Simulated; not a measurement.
Wurtzite InSb was relaxed with 5 functionals in a PAW code, cell and atoms free, the symmetry of the start kept (meshes: PBE 6×6×4, r2SCAN 6×6×4, PBEsol 6×6×4, LDA 6×6×4, HSE06 6×6×2). Values at 0 K without nuclear motion; spin polarisation is off, and the phase may be a hypothetical one.

The r2SCAN result:
```xyz
4
Lattice="4.6247 0.0000 0.0000 -2.3124 4.0051 0.0000 0.0000 0.0000 7.6101" Properties=species:S:1:pos:R:3 pbc="T T T"
In    0.0000    2.6701    0.0037
In    2.3124    1.3350    3.8088
Sb    0.0000    2.6701    2.8500
Sb    2.3124    1.3350    6.6551
```

Space group P6_3mc (No. 186), hexagonal; conventional cell a = 4.625 Å, c = 7.610 Å, 35.24 Å³ an atom. Around In lie 4 Sb at 2.84–2.85 Å; around Sb lie 4 In at 2.84–2.85 Å.

Task: How does the cell change with HSE06?

Result: a = 4.620 Å, c = 7.580 Å; the volume differs by -0.6 % from r2SCAN's. In is surrounded by 4 Sb at 2.83–2.84 Å; Sb is surrounded by 4 In at 2.83–2.84 Å.

Task: How does the cell change with PBE?

Result: a = 4.684 Å, c = 7.700 Å; the volume differs by +3.8 % from r2SCAN's. In is surrounded by 4 Sb at 2.87–2.88 Å; Sb is surrounded by 4 In at 2.87–2.88 Å.

Task: Held at the r2SCAN cell, what mean stress do LDA and PBE find, and does its sign point to their own minimum?

Result: Yes. LDA -2.02 GPa, and its relaxed volume is -4.7 % from r2SCAN's; PBE +1.46 GPa, and its relaxed volume is +3.8 % from r2SCAN's. Compression counts positive, so a positive stress asks for a larger cell.

Wall-clock times with 4 atoms in the input: LDA single point, 7 s; PBE band structure, 16 s; PBE relaxation, 20 s; LDA relaxation, 21 s; PBEsol relaxation, 22 s; r2SCAN relaxation, 42 s; HSE06 relaxation, 5.4 min. They ran on 2 threads of Arm Neoverse V1. The times give a sense of scale, and aren't a controlled comparison. The hosts were shared with other jobs. The program was a development build.
